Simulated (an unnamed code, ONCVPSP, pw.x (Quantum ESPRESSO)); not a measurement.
**Cl (Z = 17): does the ONCV potential hold in the solid?**

| Property | Result |
| --- | --- |
| Element | chlorine |
| Generator | ONCVPSP 4.0.1.1 (patched build) |
| Type | optimised norm-conserving Vanderbilt (ONCV) |
| Functional | PBE |
| Relativity | scalar-relativistic |
| Frozen core | [Ne] |
| Valence charge | 7 |
| Reference configuration | 3s2 3p5 |
| Partial waves | 3s: rc 1.20 bohr, ncon 4, nbas 9, qcut 6.4 1/bohr, 2 projectors, debl 2.4 Ha; 3p: rc 1.50 bohr, ncon 3, nbas 6, qcut 6.5 1/bohr, 2 projectors, debl 3.4 Ha; d scattering state at 0.05 Ha: rc 1.86 bohr, ncon 3, nbas 6, qcut 5.7 1/bohr, 1 projector |
| Local potential | polynomial inside 1.05 bohr (lpopt 3, dvloc0 -1 Ha) |
| Core correction | Teter function, fcfact 1.75, rcfact 1.55 |

Crystal test: bcc Cl in pw.x 7.5, no spin, 13³ k-points, Fermi–Dirac smearing 0.01 Ry, cutoffs 50/200 Ry. The reference is all-electron LAPW (unnamed code) with the same functional, mesh and smearing; V0 and B0 come from Birch–Murnaghan fits to the pressures at five volumes. Errors are pseudo minus all-electron; Δ is the rms difference of the E(V) curves that follow from these fits, minima aligned, over ±6 % about the mean V0. Mesh and smearing are coarse, so the numbers serve the comparison and aren't converged zero-temperature values; the lattice is a test structure that the element need not adopt.

All-electron: a0 = 3.519 Å (V0 = 21.78 Å³/atom), B0 = 28.3 GPa.

Problem. How far does the potential miss the all-electron equation of state?

Solution. mean pressure error (GPa): +0.01; a0 (Å): 3.519; a0 error (%): +0.01; B0 error (%): +0.1; Δ (meV/atom): 0.0.

| V (Å³/atom) | P all-electron (GPa) | P pseudo (GPa) |
| --- | --- | --- |
| 20.830 | 1.44 | 1.45 |
| 21.378 | 0.56 | 0.57 |
| 21.926 | -0.18 | -0.17 |
| 22.474 | -0.81 | -0.80 |
| 23.022 | -1.34 | -1.33 |

Problem. At the middle volume, how do free energy and pressure move when the wave cutoff is lowered (ecutrho kept at four times it)?

Solution.

```
cutoff (Ry)  shift of F (meV/atom)  shift of P (GPa)
         22                 +792.1            -16.47
         30                 +132.8             -4.94
         40                   +4.8             -0.42
```

The run at the middle volume (84 k-points, 5 iterations) took about 5.6 s on one core of a shared host (Intel(R) Xeon(R) Platinum 8375C CPU @ 2.90GHz, 128 threads, 992 GiB, load 58).
